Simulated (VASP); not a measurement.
**A VASP 6.6.1 single-point calculation on CdO**

INCAR

```
NSW = 0
PREC = Accurate
ISMEAR = 0
NELM = 92
ALGO = Normal
NBANDS = 16
ISIF = 2
ENCUT = 520
SIGMA = 2
EDIFF = 1E-7
METAGGA = R2SCAN
IBRION = -1
LCHARG = .FALSE.
LREAL = .FALSE.
LASPH = .TRUE.
LWAVE = .FALSE.
```

KPOINTS

```
KPOINTS created by Atomic Simulation Environment
0
Gamma
8 8 8
0 0 0
```

POSCAR

```
Cd O
 1.0000000000000000
    -0.0000000000000000    2.5357177757246845    2.5357177757246845
     2.5357177757246845    0.0000000000000000    2.5357177757246845
     2.5357177757246845    2.5357177757246845    0.0000000000000000
 Cd  O
   1   1
Cartesian
  0.0000000000000000  0.0000000000000000 -0.0000000000000000
  1.2678588878623422  1.2678588878623422  1.2678588878623422
```

The recommended PBE PAW datasets give the neutral cell 18 valence electrons.

Command

```
mpirun -np 1 vasp_std
```

OSZICAR

```
N       E                     dE             d eps       ncg     rms          rms(c)
DAV:   1     0.889481763204E+02    0.88948E+02   -0.10326E+04  1008   0.114E+03
DAV:   2    -0.321520741915E+02   -0.12110E+03   -0.11152E+03  1056   0.282E+02
DAV:   3    -0.359854402558E+02   -0.38334E+01   -0.38229E+01  1088   0.561E+01
DAV:   4    -0.359965328807E+02   -0.11093E-01   -0.11092E-01  1192   0.300E+00
DAV:   5    -0.359965773080E+02   -0.44427E-04   -0.44427E-04  1120   0.171E-01    0.102E+01
DAV:   6    -0.285025606598E+02    0.74940E+01   -0.55711E+00  1344   0.487E+01    0.107E+01
DAV:   7    -0.285586880931E+02   -0.56127E-01   -0.63421E-01   952   0.913E+00    0.527E+00
DAV:   8    -0.285667077414E+02   -0.80196E-02   -0.93679E-02  1040   0.454E+00    0.908E-01
DAV:   9    -0.285659755797E+02    0.73216E-03   -0.22744E-02  1072   0.162E+00    0.241E-01
DAV:  10    -0.285659383739E+02    0.37206E-04   -0.17247E-03   944   0.393E-01    0.162E-01
DAV:  11    -0.285660046451E+02   -0.66271E-04   -0.22003E-03  1072   0.472E-01    0.120E-01
DAV:  12    -0.285658989245E+02    0.10572E-03   -0.16522E-04  1024   0.144E-01    0.408E-02
DAV:  13    -0.285658851193E+02    0.13805E-04   -0.40554E-05  1096   0.502E-02    0.169E-02
DAV:  14    -0.285658826907E+02    0.24287E-05   -0.85675E-06  1056   0.296E-02    0.484E-03
DAV:  15    -0.285658826598E+02    0.30905E-07   -0.97884E-08   968   0.307E-03
   1 F= -.28565883E+02 E0= -.28261422E+02  d E =-.608921E+00
```

It converged. Results: gap between bands v and c on the k mesh 0.12 eV; least direct gap on the k mesh 0.12 eV; pressure 2.8 GPa. Band v is the last that the valence electrons fill when counted band by band, and c is the next.

Why shouldn't this run be trusted?

Smearing far too wide. On sound settings r²SCAN gives a gap of 0.04 eV on its mesh and a pressure of 1.5 GPa for the intended cell. This run's energy (σ→0) differs from it by 54 meV an atom.

Run time: the VASP run behind this (2 atoms in its input) took 51 s (wall time) on one MPI rank of Intel Xeon Platinum 8488C. The host was shared, so the time is rough.
